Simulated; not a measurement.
# What DFT gives for TaSiO3

```
Si Ta O
1.0
     2.34988    4.07011    0.00000
    -2.34988    4.07011    0.00000
     0.00000   -2.71341    4.49233
Si Ta O
2 2 6
Direct
  0.15768 0.15768 0.47304
  0.84232 0.84232 0.52696
  0.35970 0.35970 0.07910
  0.64030 0.64030 0.92090
  0.56217 0.95547 0.72231
  0.20467 0.56217 0.72231
  0.95547 0.20467 0.72231
  0.43783 0.04453 0.27769
  0.79533 0.43783 0.27769
  0.04453 0.79533 0.27769
```

Single point with PBE, no spin polarisation. Cutoff 420 eV, PAW datasets, 6×6×6 Γ-centred k mesh, fermi-dirac filling (width 0.0771 eV).

Q: Is it stable against the elements?

A: -1.46 eV an atom against the elements' usual phases (free molecules for gases, crystals otherwise, with no correction for O₂ or N₂), so it is bound against them; other compounds may still compete. Relaxing would lower it.

Q: How is the charge shared?

A: Bader charges in e: Ta +1.54, Si +3.21, O -1.58. In the mean Si gives up most and O takes most.

Q: Where is the largest force?

A: The largest is on Ta3 (and as large on other atoms): 5.77 eV/Å, components (0.00, 0.00, -5.77). It makes 117° with the line to a nearest neighbour, O9 at 1.98 Å.

Q: Is the cell too large or too small?

A: The pressure is 52.4 GPa (compression positive), so with the atoms held at these fractions the cell would first expand; the forces are large, so a full relaxation may end otherwise. The principal stresses 49.9, 49.9, 57.3 GPa differ, so its shape would change too.

Q: Metal or insulator?

A: It is a semimetal on this mesh, with about 0.14 states/eV a cell as the mean within 0.25 eV of the Fermi level, mostly Ta d (54 %), O s (13 %) and Ta s (12 %).

Origin: a known structure type with other elements, at an estimated volume, so it need not be a known compound. Caveats: atoms or cell far from equilibrium.

Run time: the run behind this (10 atoms in its input) needed 96 s (wall time) on one thread of AMD EPYC 9R45 (Zen 5), with a peak memory of 0.51 GiB. Launch command: `dft run input.yaml --threads 1 --pin off --max-ram 2560MiB --backend cpu --events-out ev --progress --plain --runs-dir out`. The host was shared with other jobs. The program was a development build.
